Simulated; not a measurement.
# Mn3AgN: the cost of one run

Computed with an electronic-structure code (DFT PBE, scalar-relativistic, plane waves, PAW, unless a step's input says otherwise).

1 further run of the same task is left out (it didn't finish).

### 1 Starting point

The structure is cubic, space group Pm-3m (No. 221). The conventional cell has a = 4.020 Å, b = 4.020 Å, c = 4.020 Å, α = 90.00°, β = 90.00°, γ = 90.00°. Mn (site symmetry 4/mmm) is surrounded by 2 N at 2.01 Å. Ag (site symmetry m-3m) is surrounded by 12 Mn at 2.84 Å. N (site symmetry m-3m) is surrounded by 6 Mn at 2.01 Å.

As a file:

```xyz
5
Lattice="4.0195 0.0000 0.0000 0.0000 4.0195 0.0000 0.0000 0.0000 4.0195" Properties=species:S:1:pos:R:3 pbc="T T T"
Mn    0.0000    2.0097    2.0097
Mn    2.0097    0.0000    2.0097
Mn    2.0097    2.0097    0.0000
Ag    0.0000    0.0000    0.0000
N     2.0097    2.0097    2.0097
```

(A quick probe on a coarse mesh, which set the mesh and smearing, is not shown.)

### 3 The relaxation

Contents of input.yaml:

```yaml
crystal:
  lattice:
    - [4.0195, 0.0, 0.0]
    - [0.0, 4.0195, 0.0]
    - [0.0, 0.0, 4.0195]
  atoms:
    - { symbol: Mn, position: [0.0, 0.5, 0.5], spin: 3.23 }
    - { symbol: Mn, position: [0.5, 0.0, 0.5], spin: 3.23 }
    - { symbol: Mn, position: [0.5, 0.5, 0.0], spin: 3.23 }
    - { symbol: Ag, position: [0.0, 0.0, 0.0] }
    - { symbol: "N", position: [0.5, 0.5, 0.5] }
basis:
  ecutwfc: 420
kpoints:
  mp_grid: { grid: [10, 10, 10] }
hamiltonian:
  xc: pbe
scf:
  occupations: { method: gaussian, width: 0.1 }
output:
  forces: true
  stress: true
  eigenvalues: true
  populations: true
magnetization:
  spin_polarized: true
relax:
  adjacent_minimum: "off"
  f_tol: 0.01
  max_steps: 80
  cell: { stress_tol: 0.05 }
```

Started as:

```bash
> dft run input.yaml --threads 1 --pin off --max-ram 2560MiB --backend cpu --events-out ev --progress --plain --runs-dir out
```

**Question.** How long does this run take on 1 thread of AMD EPYC (Zen 3), shared host, and how much memory does it need?

About 3.8 min, with a peak of 0.58 GiB.
